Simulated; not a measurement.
# LaZn (CsCl type): zero-pressure volume and bulk modulus with RPBE, part 2 of 2

What volume and stiffness does RPBE give for LaZn (CsCl type)?

DFT RPBE, scalar-relativistic, plane waves, PAW. The steps go on from the part before.

**6. Volume × 1.02 of the new zero**

Contents of input.yaml:

```yaml
crystal:
  lattice:
    - [3.8420937645, 0.0, 0.0]
    - [0.0, 3.8420937645, 0.0]
    - [0.0, 0.0, 3.8420937645]
  atoms:
    - { symbol: La, position: [0.0, 0.0, 0.0] }
    - { symbol: Zn, position: [0.5, 0.5, 0.5] }
basis:
  ecutwfc: 420
  ecutrho_ratio: 4
kpoints:
  mp_grid: { grid: [8, 8, 8] }
hamiltonian:
  xc: rpbe
scf:
  occupations: { method: gaussian, width: 0.05 }
output:
  forces: true
  stress: true
  eigenvalues: true
```

The run is started by

```sh
> dft run input.yaml --threads 4 --pin off --max-ram 6144MiB --backend cpu --events-out ev --progress --plain --runs-dir out
```

The program printed:

```text
Warning: RAYON_NUM_THREADS=4 ignored (pool sized by the plan → 4); use --threads N
Engine: dft, aarch64-unknown-linux-gnu
Pseudopotentials: kind: paw
Pseudopotential: La, paw, valence charge 11, recommended cutoff 420 eV (normal), La.paw
Pseudopotential: Zn, paw, valence charge 12, recommended cutoff 420 eV (normal), Zn.paw
Functional definition: RPBE
  parameter kappa = 0.804
  parameter beta = 0.06672455060314922
  exchange = rpbe_x(kappa = kappa, mu = beta*pi^2/3)
  correlation = pbe_c(beta = beta)
Crystal: 2 atoms, lattice volume = 56.716 Å³
Basis set: ecut = 420 eV, 1141 PW (Γ), exchange–correlation on 54×54×54 points (8 copies of the dense FFT grid, shifted against one another)
Bands: 16, of which v1, the nominal top of the filled ones, is band 12 counted from 1 (11 counted from 0)
Symmetry: 48 space group operations
Space group: Pm-3m (ITA 221), of the structure as read, at distance tolerance 3.8e-5 Å
k-points: 35 of 512
Non-local potential: La, projectors of the file, l = 0: 3, l = 1: 2, l = 2: 2, l = 3: 3
Non-local potential: Zn, projectors of the file, l = 0: 2, l = 1: 2, l = 2: 3, l = 3: 1
PAW form: soft (Blöchl's): semilocal exchange-correlation on the pseudo side does not see the compensation charge
PAW frozen core: La, regenerated for the run's functional, and the local potential with it (the file was generated under x = pbe(κ = 0.804, μ = 0.2195149727645171), c = pbe(β = 0.06672455060314922))
PAW frozen core: Zn, regenerated for the run's functional, and the local potential with it (the file was generated under x = pbe(κ = 0.804, μ = 0.2195149727645171), c = pbe(β = 0.06672455060314922))
PAW one-centre angular grid: La, 590 points (default); XC on 64 Gauss nodes
PAW one-centre angular grid: Zn, 590 points (default); XC on 64 Gauss nodes
Initial density: superposition of atomic densities (neutral atoms: chi_scale 0, normalization atom), corrected by the library's trained network
Initial wavefunctions: pseudopotential atomic-orbital guess
Functional: x = rpbe, c = pbe(β = 0.06672455060314922)
SCF iter   1: F=—  HF=-9584.832182 eV  |F-HF|=—  |Δ(HF+E_count)|=         —  Δρ=3.11e-3  dr2=3.44e-3  ethr=1.77e-3  ⟨swp⟩=4.2  Hψ=2444  notcnv=0
preconditioner: auto → Kerker (q_TF=auto, 2.347 Å⁻¹)  [metal: Δε(μ)=0.031 eV  Ē_g=9.727 eV  σ=0.050 eV  W_gap=0.33  n_scr=18 (ndim 8)  ℏωp=22.6 eV  f_vac=0.000  D(μ)=4.12/eV (n_scr^D=32)]
SCF iter   2: F=—  HF=-9584.831315 eV  |F-HF|=—  |Δ(HF+E_count)|=   8.67e-4  Δρ=1.34e-3  dr2=9.88e-4  ethr=1.49e-5  ⟨swp⟩=2.1  Hψ=1310  notcnv=0  defer=9
SCF iter   3: F=—  HF=-9584.831250 eV  |F-HF|=—  |Δ(HF+E_count)|=   6.54e-5  Δρ=9.05e-4  dr2=3.54e-4  ethr=4.30e-6  ⟨swp⟩=2.0  Hψ=836  notcnv=0  defer=9
SCF iter   4: F=—  HF=-9584.831357 eV  |F-HF|=—  |Δ(HF+E_count)|=   1.08e-4  Δρ=4.56e-4  dr2=9.86e-5  ethr=1.54e-6  ⟨swp⟩=1.8  Hψ=694  notcnv=0  defer=9
SCF iter   5: F=—  HF=-9584.831440 eV  |F-HF|=—  |Δ(HF+E_count)|=   8.29e-5  Δρ=1.23e-4  dr2=8.06e-6  ethr=4.29e-7  ⟨swp⟩=2.8  Hψ=959  notcnv=0  defer=9
SCF iter   6: F=—  HF=-9584.831444 eV  |F-HF|=—  |Δ(HF+E_count)|=   3.36e-6  Δρ=1.33e-5  dr2=1.06e-7  ethr=3.51e-8  ⟨swp⟩=2.9  Hψ=863  notcnv=0  defer=9
SCF iter   7: F=-9584.831444 eV  HF=-9584.831444 eV  |F-HF|=1.82e-12  |Δ(HF+E_count)|=   3.60e-8  Δρ=1.59e-6  dr2=9.17e-10  ethr=4.35e-10  ⟨swp⟩=5.9  Hψ=2521  notcnv=0
SCF 1 converged in 7 iterations: F = -9584.831444 eV  dr2 = 9.17e-10
SCF converged after 7 iterations
Free energy (F): -9584.831444 eV
Harris-Foulkes:  -9584.831444 eV  (|F-HF|=1.82e-12)
Internal energy: -9584.826440 eV  (E = F + TS)
E sigma→0 (E₀):  -9584.828942 eV
Entropy (-TS):   -0.005004 eV (-2.502 meV/atom)
Fermi energy:    9.974026 eV
--- Per-component energies (eV) ---
  E_band       = -14.604616
  E_kinetic    = 320.945875
  E_local      = -2156.690959  (includes V_loc(G=0)·N_el)
  E_nonlocal   = 704.360918
  E_hartree    = 883.793677
  E_xc         = -276.390859
  E_vxc        = -197.739226  (∫ρ·V_xc dr)
  E_paw        = -7255.003132  (= ΣΔE_a)
  E_vpaw       = -453.069041  (= ΣTr[D̂ρ^β])
  E_aug_tail   = -0.000352  (compensation charges beyond the density's cutoff)
  E_ewald      = -1805.711443
  E_core_change = -0.130164  (= ΣΔE_core)
  E_smearing   = -0.005004  (= −TS)
  E_closure    = -0.000000  (closes the sum)
  Σ components = -9584.831444   (vs F -9584.831444, Δ=0.00e0)
--- Forces (eV/Å), atoms counted from 1 ---
  atom   1  La    -0.00000000     0.00000000    -0.00000000
  atom   2  Zn     0.00000000    -0.00000000    -0.00000000
  max |Σ_I F_I| component: 2.30e-29 eV/Å
--- Stress (GPa, compression-positive) ---
       -0.840617       0.000000       0.000000
        0.000000      -0.840617       0.000000
       -0.000000       0.000000      -0.840617
  P = ⅓ Tr σ = -0.8406 GPa (-8.406 kbar)
--- Band table (eV; the first three rows and the last of 35) ---
  k-point 0: bands = ["-23.0263", "-6.4468", "-6.4468", "-6.4468", "3.0917", "3.0917", "3.2050", "3.2050", "3.2050", "4.1468", "9.6458", "9.6458", "11.5004", "11.5004", "11.5004", "11.6220"]
  k-point 1: bands = ["-23.0190", "-6.5493", "-6.4382", "-6.4382", "3.0971", "3.1136", "3.2044", "3.2044", "3.2064", "4.3718", "9.7033", "9.7275", "11.3831", "11.4864", "11.4864", "11.5982"]
  k-point 2: bands = ["-23.0014", "-6.7857", "-6.4174", "-6.4174", "3.1102", "3.1648", "3.2032", "3.2032", "3.2098", "4.9870", "9.4517", "9.8575", "11.2945", "11.4145", "11.4145", "11.5286"]
  k-point 34: bands = ["-22.8818", "-6.8953", "-6.8953", "-6.8953", "3.1924", "3.1924", "3.1924", "3.3020", "3.3020", "8.0893", "8.0893", "8.0893", "8.4100", "11.6378", "11.6378", "11.6378"]
```

It took 0.64 s on 4 threads of Arm Neoverse V2, shared host; peak memory 0.37 GiB.

In short: volume 28.358 Å³/atom, pressure -0.84 GPa, no gap.

**7. Volume × 0.96 of the new zero**

input.yaml: that of step 6 with these lines changed.

```diff
@@ -2,5 +2,5 @@
   lattice:
-    - [3.8420937645, 0.0, 0.0]
-    - [0.0, 3.8420937645, 0.0]
-    - [0.0, 0.0, 3.8420937645]
+    - [3.7652311805, 0.0, 0.0]
+    - [0.0, 3.7652311805, 0.0]
+    - [0.0, 0.0, 3.7652311805]
   atoms:
```

The run is started by

```sh
> dft run input.yaml --threads 4 --pin off --max-ram 6144MiB --backend cpu --events-out ev --progress --plain --runs-dir out
```

The program printed:

```text
Warning: RAYON_NUM_THREADS=4 ignored (pool sized by the plan → 4); use --threads N
[... 9 set-up lines as earlier in the session ...]
Crystal: 2 atoms, lattice volume = 53.380 Å³
Basis set: ecut = 420 eV, 1021 PW (Γ), exchange–correlation on 54×54×54 points (8 copies of the dense FFT grid, shifted against one another)
Bands: 16, of which v1, the nominal top of the filled ones, is band 12 counted from 1 (11 counted from 0)
[... 2 set-up lines as earlier in the session ...]
k-points: 35 of 512
[... 10 set-up lines as earlier in the session ...]
SCF iter   1: F=—  HF=-9584.822963 eV  |F-HF|=—  |Δ(HF+E_count)|=         —  Δρ=2.72e-3  dr2=2.00e-3  ethr=1.77e-3  ⟨swp⟩=4.5  Hψ=2449  notcnv=0
preconditioner: auto → Resta (q_TF=auto, 2.371 Å⁻¹)  ε∞=6.6  [insulator: Δε(μ)=0.093 eV  Ē_g=9.876 eV  σ=0.050 eV  W_gap=0.51  n_scr=18 (ndim 8)  ℏωp=23.3 eV  f_vac=0.000  D(μ)=4.61/eV (n_scr^D=56)  ε∞_Penn≈6.6]
SCF iter   2: F=—  HF=-9584.822262 eV  |F-HF|=—  |Δ(HF+E_count)|=   7.00e-4  Δρ=1.19e-3  dr2=6.30e-4  ethr=8.69e-6  ⟨swp⟩=2.1  Hψ=1361  notcnv=0  defer=9
preconditioner: auto → Kerker (q_TF=auto, 2.371 Å⁻¹)  [metal: Δε(μ)=0.091 eV  Ē_g=9.854 eV  σ=0.050 eV  W_gap=0.50  n_scr=18 (ndim 8)  ℏωp=23.3 eV  f_vac=0.000  D(μ)=4.60/eV (n_scr^D=56)]
SCF iter   3: F=—  HF=-9584.822217 eV  |F-HF|=—  |Δ(HF+E_count)|=   4.53e-5  Δρ=7.76e-4  dr2=2.11e-4  ethr=2.74e-6  ⟨swp⟩=2.0  Hψ=759  notcnv=0  defer=9
SCF iter   4: F=—  HF=-9584.822350 eV  |F-HF|=—  |Δ(HF+E_count)|=   1.32e-4  Δρ=2.54e-4  dr2=2.90e-5  ethr=9.16e-7  ⟨swp⟩=2.9  Hψ=895  notcnv=0  defer=9
SCF iter   5: F=—  HF=-9584.822404 eV  |F-HF|=—  |Δ(HF+E_count)|=   5.41e-5  Δρ=5.19e-5  dr2=2.01e-6  ethr=1.26e-7  ⟨swp⟩=2.7  Hψ=951  notcnv=0  defer=9
SCF iter   6: F=-9584.822404 eV  HF=-9584.822404 eV  |F-HF|=1.42e-9  |Δ(HF+E_count)|=   3.98e-7  Δρ=5.01e-6  dr2=1.48e-8  ethr=4.35e-10  ⟨swp⟩=5.1  Hψ=2427  notcnv=0
SCF 1 converged in 6 iterations: F = -9584.822404 eV  dr2 = 1.48e-8
SCF converged after 6 iterations
Free energy (F): -9584.822404 eV
Harris-Foulkes:  -9584.822404 eV  (|F-HF|=1.42e-9)
Internal energy: -9584.816678 eV  (E = F + TS)
E sigma→0 (E₀):  -9584.819541 eV
Entropy (-TS):   -0.005726 eV (-2.863 meV/atom)
Fermi energy:    10.720193 eV
--- Per-component energies (eV) ---
  E_band       = 2.759116
  E_kinetic    = 322.719759
  E_local      = -2101.151921  (includes V_loc(G=0)·N_el)
  E_nonlocal   = 703.894636
  E_hartree    = 864.223481
  E_xc         = -277.327688
  E_vxc        = -199.040440  (∫ρ·V_xc dr)
  E_paw        = -7254.471574  (= ΣΔE_a)
  E_vpaw       = -452.109634  (= ΣTr[D̂ρ^β])
  E_aug_tail   = -0.000377  (compensation charges beyond the density's cutoff)
  E_ewald      = -1842.572831
  E_core_change = -0.130164  (= ΣΔE_core)
  E_smearing   = -0.005726  (= −TS)
  E_closure    = 0.000000  (closes the sum)
  Σ components = -9584.822404   (vs F -9584.822404, Δ=0.00e0)
--- Forces (eV/Å), atoms counted from 1 ---
  atom   1  La     0.00000000     0.00000000    -0.00000000
  atom   2  Zn     0.00000000    -0.00000000    -0.00000000
  max |Σ_I F_I| component: 1.58e-29 eV/Å
--- Stress (GPa, compression-positive) ---
        1.838130       0.000000      -0.000000
        0.000000       1.838130       0.000000
        0.000000       0.000000       1.838130
  P = ⅓ Tr σ = 1.8381 GPa (18.381 kbar)
--- Band table (eV; the first three rows and the last of 35) ---
  k-point 0: bands = ["-22.1366", "-5.5249", "-5.5249", "-5.5249", "3.7530", "3.7530", "3.8903", "3.8903", "3.8903", "4.7461", "10.3434", "10.3434", "12.3935", "12.3935", "12.3935", "12.5285"]
  k-point 1: bands = ["-22.1273", "-5.6514", "-5.5145", "-5.5145", "3.7597", "3.7796", "3.8901", "3.8901", "3.8919", "4.9906", "10.4026", "10.4499", "12.2616", "12.3727", "12.3727", "12.5004"]
  k-point 2: bands = ["-22.1045", "-5.9405", "-5.4892", "-5.4892", "3.7757", "3.8415", "3.8903", "3.8903", "3.8958", "5.6502", "10.2240", "10.5618", "12.1547", "12.2681", "12.2681", "12.4189"]
  k-point 34: bands = ["-21.9504", "-6.0634", "-6.0634", "-6.0634", "3.8859", "3.8859", "3.8859", "4.0005", "4.0005", "8.6676", "8.6676", "8.6676", "9.1845", "12.5562", "12.5562", "12.5562"]
```

Wall time 0.6 s (4 threads of Arm Neoverse V2, shared host); peak memory 0.36 GiB.

Read off: volume 26.690 Å³/atom, pressure 1.84 GPa, a metal on this mesh.

**8. Volume × 1.04 of the new zero**

input.yaml: that of step 7 with these lines changed.

```diff
@@ -2,5 +2,5 @@
   lattice:
-    - [3.7652311805, 0.0, 0.0]
-    - [0.0, 3.7652311805, 0.0]
-    - [0.0, 0.0, 3.7652311805]
+    - [3.8670431244, 0.0, 0.0]
+    - [0.0, 3.8670431244, 0.0]
+    - [0.0, 0.0, 3.8670431244]
   atoms:
```

The run is started by

```sh
> dft run input.yaml --threads 4 --pin off --max-ram 6144MiB --backend cpu --events-out ev --progress --plain --runs-dir out
```

The program printed:

```text
Warning: RAYON_NUM_THREADS=4 ignored (pool sized by the plan → 4); use --threads N
[... 9 set-up lines as earlier in the session ...]
Crystal: 2 atoms, lattice volume = 57.828 Å³
Basis set: ecut = 420 eV, 1141 PW (Γ), exchange–correlation on 54×54×54 points (8 copies of the dense FFT grid, shifted against one another)
Bands: 16, of which v1, the nominal top of the filled ones, is band 12 counted from 1 (11 counted from 0)
[... 1 set-up line as earlier in the session ...]
Space group: Pm-3m (ITA 221), of the structure as read, at distance tolerance 3.9e-5 Å
k-points: 35 of 512
[... 10 set-up lines as earlier in the session ...]
SCF iter   1: F=—  HF=-9584.823874 eV  |F-HF|=—  |Δ(HF+E_count)|=         —  Δρ=3.25e-3  dr2=4.01e-3  ethr=1.77e-3  ⟨swp⟩=4.3  Hψ=2443  notcnv=0
preconditioner: auto → Kerker (q_TF=auto, 2.340 Å⁻¹)  [metal: Δε(μ)=0.040 eV  Ē_g=9.691 eV  σ=0.050 eV  W_gap=0.42  n_scr=18 (ndim 8)  ℏωp=22.4 eV  f_vac=0.000  D(μ)=3.97/eV (n_scr^D=32)]
SCF iter   2: F=—  HF=-9584.822901 eV  |F-HF|=—  |Δ(HF+E_count)|=   9.73e-4  Δρ=1.37e-3  dr2=1.07e-3  ethr=1.74e-5  ⟨swp⟩=2.0  Hψ=1286  notcnv=0  defer=9
SCF iter   3: F=—  HF=-9584.822829 eV  |F-HF|=—  |Δ(HF+E_count)|=   7.13e-5  Δρ=9.34e-4  dr2=3.90e-4  ethr=4.67e-6  ⟨swp⟩=2.0  Hψ=869  notcnv=0  defer=9
SCF iter   4: F=—  HF=-9584.822937 eV  |F-HF|=—  |Δ(HF+E_count)|=   1.08e-4  Δρ=4.70e-4  dr2=1.10e-4  ethr=1.70e-6  ⟨swp⟩=1.9  Hψ=662  notcnv=0  defer=9
SCF iter   5: F=—  HF=-9584.822983 eV  |F-HF|=—  |Δ(HF+E_count)|=   4.53e-5  Δρ=1.24e-4  dr2=8.85e-6  ethr=4.77e-7  ⟨swp⟩=2.7  Hψ=941  notcnv=0  defer=9
SCF iter   6: F=—  HF=-9584.823018 eV  |F-HF|=—  |Δ(HF+E_count)|=   3.50e-5  Δρ=1.38e-5  dr2=1.29e-7  ethr=3.85e-8  ⟨swp⟩=2.7  Hψ=796  notcnv=0  defer=9
SCF iter   7: F=-9584.823018 eV  HF=-9584.823018 eV  |F-HF|=3.00e-10  |Δ(HF+E_count)|=   3.54e-8  Δρ=1.20e-6  dr2=6.55e-10  ethr=4.35e-10  ⟨swp⟩=6.1  Hψ=2540  notcnv=0
SCF 1 converged in 7 iterations: F = -9584.823018 eV  dr2 = 6.55e-10
SCF converged after 7 iterations
Free energy (F): -9584.823018 eV
Harris-Foulkes:  -9584.823018 eV  (|F-HF|=3.00e-10)
Internal energy: -9584.818222 eV  (E = F + TS)
E sigma→0 (E₀):  -9584.820620 eV
Entropy (-TS):   -0.004795 eV (-2.398 meV/atom)
Fermi energy:    9.744359 eV
--- Per-component energies (eV) ---
  E_band       = -20.000030
  E_kinetic    = 320.412459
  E_local      = -2174.340911  (includes V_loc(G=0)·N_el)
  E_nonlocal   = 704.513565
  E_hartree    = 890.061785
  E_xc         = -276.101425
  E_vxc        = -197.337112  (∫ρ·V_xc dr)
  E_paw        = -7255.171801  (= ΣΔE_a)
  E_vpaw       = -453.371192  (= ΣTr[D̂ρ^β])
  E_aug_tail   = -0.000362  (compensation charges beyond the density's cutoff)
  E_ewald      = -1794.061367
  E_core_change = -0.130164  (= ΣΔE_core)
  E_smearing   = -0.004795  (= −TS)
  E_closure    = -0.000000  (closes the sum)
  Σ components = -9584.823018   (vs F -9584.823018, Δ=0.00e0)
--- Forces (eV/Å), atoms counted from 1 ---
  atom   1  La    -0.00000000     0.00000000    -0.00000000
  atom   2  Zn     0.00000000     0.00000000    -0.00000000
  max |Σ_I F_I| component: 2.12e-30 eV/Å
--- Stress (GPa, compression-positive) ---
       -1.572057      -0.000000       0.000000
       -0.000000      -1.572057       0.000000
        0.000000       0.000000      -1.572057
  P = ⅓ Tr σ = -1.5721 GPa (-15.721 kbar)
--- Band table (eV; the first three rows and the last of 35) ---
  k-point 0: bands = ["-23.3034", "-6.7326", "-6.7326", "-6.7326", "2.8849", "2.8849", "2.9913", "2.9913", "2.9913", "3.9643", "9.4301", "9.4301", "11.2237", "11.2237", "11.2237", "11.3408"]
  k-point 1: bands = ["-23.2967", "-6.8283", "-6.7245", "-6.7245", "2.8899", "2.9055", "2.9906", "2.9906", "2.9926", "4.1835", "9.4871", "9.5046", "11.1108", "11.2116", "11.2116", "11.3182"]
  k-point 2: bands = ["-23.2805", "-7.0498", "-6.7051", "-6.7051", "2.9022", "2.9536", "2.9891", "2.9891", "2.9959", "4.7852", "9.2148", "9.6395", "11.0274", "11.1491", "11.1491", "11.2521"]
  k-point 34: bands = ["-23.1703", "-7.1553", "-7.1553", "-7.1553", "2.9767", "2.9767", "2.9767", "3.0844", "3.0844", "7.9103", "7.9103", "7.9103", "8.1696", "11.3533", "11.3533", "11.3533"]
```

Run time: 0.63 s. Hardware: 4 threads of Arm Neoverse V2, shared host; peak memory 0.37 GiB.

This gives: volume 28.914 Å³/atom, pressure -1.57 GPa, metallic.

**9. Energy and pressure against volume**

Energies have the smearing extrapolated to zero and count from the lowest point.

| volume (Å³/atom) | energy (meV/atom) | pressure (GPa) |
| --- | --- | --- |
| 26.690 | 6.17 | 1.84 |
| 27.246 | 1.47 | 0.86 |
| 27.802 | 0.00 | -0.03 |
| 28.358 | 1.47 | -0.84 |
| 28.914 | 5.63 | -1.57 |

volume (Å³/atom), energy (meV/atom) and a bar:
```
    26.69        6.2 ##############################
    27.25        1.5 #######
    27.80        0.0 
    28.36        1.5 #######
    28.91        5.6 ###########################
```

**10. Outcome**

The summary covers parts 1 to 2.

```
       quantity           value
             V0  27.793 Å³/atom
             B0          42 GPa
gap on the mesh    none (metal)
    time in all           4.3 s
```

In words: RPBE puts the minimum at 27.79 Å³/atom, +5.4 % from the cell given, which stood at 0.6 GPa under PBE, with a bulk modulus of 42 GPa. The PAW datasets were made for PBE.
